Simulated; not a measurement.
Structures of Te2P: which is lowest?

Plane-wave DFT with scalar-relativistic PAW potentials, cutoff 420 eV, Γ-centred meshes chosen by cell and gap, Gaussian smearing with energies taken to zero width. Every cell was relaxed (cell and atoms) in a run of its own, within the symmetry of its start. Functional: PBE.

Relaxed structures (starts from databases or built by putting these elements on another compound's sites):
A. Pn-3m, 6 atoms in the computed cell, a = 5.929 Å; sites (symmetry × multiplicity) Te .-3m × 4, P -43m × 2; start: built
B. I4_1/amd, 6 atoms in the computed cell, a = 5.605 Å, c = 10.040 Å; sites (symmetry × multiplicity) Te 2mm. × 8, P -4m2 × 4; start: built
C. Pnnm, 6 atoms in the computed cell, a = 6.260 Å, b = 6.707 Å, c = 3.898 Å; sites (symmetry × multiplicity) Te ..m × 4, P ..2/m × 2; start: built
D. P6/mmm, 3 atoms in the computed cell, a = 5.315 Å, c = 3.052 Å; sites (symmetry × multiplicity) Te -6m2 × 2, P 6/mmm × 1; start: built
E. Fm-3m, 3 atoms in the computed cell, a = 6.910 Å; sites (symmetry × multiplicity) Te -43m × 8, P m-3m × 4; start: built

Q: Rank them by energy. Could pressure change the order?

A:
```csv
structure,group,E − E(lowest) (meV/atom),V (Å³/atom),gap on mesh (eV)
B,I4_1/amd,0.0,26.28,0.00
C,Pnnm,35,27.28,0.00
A,Pn-3m,246,34.73,0.00
E,Fm-3m,265,27.50,0.00
D,P6/mmm,461,24.89,0.00
```

B is lowest, 35 meV/atom under C. D is denser by 1.40 Å³/atom, so pressure favours it: ΔE/ΔV, with ΔE in eV and 1 eV/Å³ = 160.2 GPa, gives about 53 GPa for equal enthalpy if both cells were rigid; at such pressures compression changes ΔV much, so this is a scale only. Other structures may lie lower than all of these, and vibrations aren't counted.

Spin-orbit coupling is left out, which matters for the bands of heavy elements.

Time and hardware: 5 timed runs behind this (PBE cell relaxation; inputs of 3 to 6 atoms) needed 20 s to 4.9 min of wall time each (median 35 s), on one thread (processor not recorded). The program was a development build.
